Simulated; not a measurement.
LuRu2Si2 in the ThCr2Si2-type structure

Level of theory: DFT, PBE, scalar-relativistic, no spin polarisation; plane waves to 420 eV with PAW datasets, 10×10×10 k-mesh, Gaussian smearing of 0.05 eV. The datasets are the program's generated set soft_2.

```yaml
crystal:
  lattice:
    - [-2.07849, 2.07849, 4.73934]
    - [2.07849, -2.07849, 4.73934]
    - [2.07849, 2.07849, -4.73934]
  atoms:
    - { symbol: Lu, position: [0.00000, 0.00000, 0.00000] }
    - { symbol: Ru, position: [0.75000, 0.25000, 0.50000] }
    - { symbol: Ru, position: [0.25000, 0.75000, 0.50000] }
    - { symbol: Si, position: [0.37015, 0.37015, 0.00000] }
    - { symbol: Si, position: [0.62985, 0.62985, 0.00000] }
```

The Crystallography Open Database holds a cell of this formula and space group, from which this one stands far in volume, proportions or bonds. The database's entry of this formula in the relaxed cell's space group, I4/mmm, has axes of 4.131 × 4.131 × 9.411 Å and 16.06 Å³/atom (2000), the relaxed one 4.157 × 4.157 × 9.479 Å and 16.38.

The cell has space group I4/mmm (read at 0.01 Å). In it the stress is 0.00, 0.00, 0.00, 0.00, 0.00, 0.00 GPa and the largest force component 0.000 eV/Å. Each change below starts from this cell, without further relaxation. Stress is in GPa, positive in compression, in the order xx, yy, zz, yz, xz, xy; energies are counted from the cell above and are free energies with the smearing's entropy, which match forces and stress in a metal.

Q: What happens when atom 2 (Ru) is moved by 0.12 Å along z?

A: The energy changes by 78.0 meV per cell, and the force on it along the shift is -1.299 eV/Å (−F/u = 10.83 eV/Å²). Stress: -1.91, 2.71, 0.26, 0.00, 0.00, 0.00.
```tsv
atom	Fx (eV/Å)	Fy	Fz
Lu1	0.000	0.000	0.173
Ru2	0.000	0.000	-1.299
Ru3	0.000	0.000	0.084
Si4	0.000	0.000	0.556
Si5	0.000	0.000	0.486
```
In a harmonic crystal the energy would rise by −½F·u = ½ × 10.83 × 0.12² eV = 77.9 meV, which matches.

Q: What happens when atom 4 (Si) is moved by 0.12 Å along x?

A: The energy changes by 91.3 meV per cell, and the force on it along the shift is -1.538 eV/Å (−F/u = 12.82 eV/Å²). Stress: 0.97, 0.04, 0.38, 0.00, -2.42, 0.00.
| atom | Fx (eV/Å) | Fy | Fz |
| --- | --- | --- | --- |
| Lu1 | 0.184 | 0.000 | 0.013 |
| Ru2 | 0.081 | 0.000 | 0.023 |
| Ru3 | 1.223 | 0.000 | -0.189 |
| Si4 | -1.538 | 0.000 | 0.161 |
| Si5 | 0.050 | 0.000 | -0.007 |
In a harmonic crystal the energy would rise by −½F·u = ½ × 12.82 × 0.12² eV = 92.3 meV, which matches.

Q: What stress follows from an engineering strain of 3 % in xx, atoms carried along?

A: -8.64, -3.12, -2.87, 0.00, 0.00, 0.00 GPa; the energy changes by 68.6 meV per cell.
| atom | Fx (eV/Å) | Fy | Fz |
| --- | --- | --- | --- |
| Lu1 | 0.000 | 0.000 | 0.000 |
| Ru2 | 0.000 | 0.000 | -0.245 |
| Ru3 | 0.000 | 0.000 | 0.245 |
| Si4 | 0.000 | 0.000 | -0.271 |
| Si5 | 0.000 | 0.000 | 0.271 |
The change of the stress over the strain gives a clamped-atom stiffness of about 288 GPa for this component, a secant value that lies under the elastic constant in tension and over it in compression, by several per cent for each per cent of strain.
In a harmonic crystal the energy would rise by V(½Cε² − σ₀ε), with σ₀ the stress of the unstrained cell, = 66.3 meV, close to the run's value; the rest has the sign of the anharmonic part, which a secant stiffness overstates.

Q: A single strain component, atoms carried along, gave the stress -5.97, -2.15, -2.00, 0.00, 0.00, 0.00. Which component, and about how large?

A: An engineering strain of 2 % in xx; the energy changes by 31.2 meV per cell.

Q: All atoms and the cell are disturbed at random:
```
CELL_PARAMETERS angstrom
-2.09853 2.13097 4.78501
2.12028 -1.99100 4.73317
2.03490 1.92736 -4.72363
ATOMIC_POSITIONS crystal
Lu 0.00762 0.00190 0.00182
Ru 0.74328 0.25565 0.50721
Ru 0.25017 0.74237 0.49720
Si 0.37354 0.35760 0.98847
Si 0.62539 0.64248 0.00530
```
Give the energy change, the stress and the forces.

A: 184.6 meV per cell; stress 3.35, 8.55, 2.53, -4.78, 0.16, 3.79 GPa.
| atom | Fx (eV/Å) | Fy | Fz |
| --- | --- | --- | --- |
| Lu1 | 0.022 | -0.076 | -0.245 |
| Ru2 | -0.458 | 0.644 | 0.296 |
| Ru3 | 0.151 | -0.953 | 0.735 |
| Si4 | 0.469 | -0.533 | 0.021 |
| Si5 | -0.184 | 0.918 | -0.807 |

Q: All atoms and the cell are disturbed at random:
```xyz
5
Lattice="-2.1003 2.0609 4.7582 2.0772 -2.0546 4.7453 2.1002 2.0544 -4.7554" Properties=species:S:1:pos:R:3 pbc="T T T"
Lu    0.1505   -0.0299    0.2191
Ru    0.1370    2.0827    2.1258
Ru    2.0780    0.0998    2.4355
Si   -0.0121   -0.0081    3.5496
Si   -0.2994   -0.0775    5.9216
```
Give the energy change, the stress and the forces.

A: 2602.3 meV per cell; stress 23.24, 3.62, 12.45, -1.73, -13.79, -2.25 GPa.
```
atom  Fx (eV/Å)      Fy      Fz
 Lu1     -1.427  -0.030  -1.826
 Ru2     -9.386   0.615   6.498
 Ru3      0.817  -1.861  -0.358
 Si4      0.311   0.224  -0.899
 Si5      9.685   1.051  -3.414
```

These numbers lack spin–orbit coupling. The cell is a metal with an odd number of electrons, and spin polarisation wasn't tried.

The restoring forces point to a stiff Ru–Si network. When Si moves along x, most of the reaction falls on the Ru whose bonds to it have a component along that direction (1.223 eV/Å), while the other Ru, bonded in the perpendicular plane, takes only 0.081 eV/Å. This is the pattern of directional bond stretching, as expected for covalent mixing of Ru 4d and Si 3p states. Moving Ru along z shortens its bonds to one Si layer and lengthens those to the other, which explains the opposite signs of the xx and yy stresses. In the strongly disturbed cell, the large and nearly opposite forces on one Ru and one Si reflect a severely compressed contact between them.

Under xx strain, the forces left on Ru and Si show that internal relaxation would soften the lattice. The slightly larger volume than in the database entry is in the usual direction for PBE. The small response of the second Si to a sideways shift says little about the Si–Si bond along c, which that shift hardly stretches.

Time and hardware: 7 timed runs behind this (PBE single point; inputs of 5 atoms) took 8.9 to 55 s of wall time each (median 26 s), on 4 threads of Arm Neoverse V2. Launch command: `dft run input.yaml --threads 4 --pin off --max-ram 8192MiB --backend cpu --events-out ev --progress --plain --runs-dir out`. The hosts were shared, so the times are rough. The program was a development build.
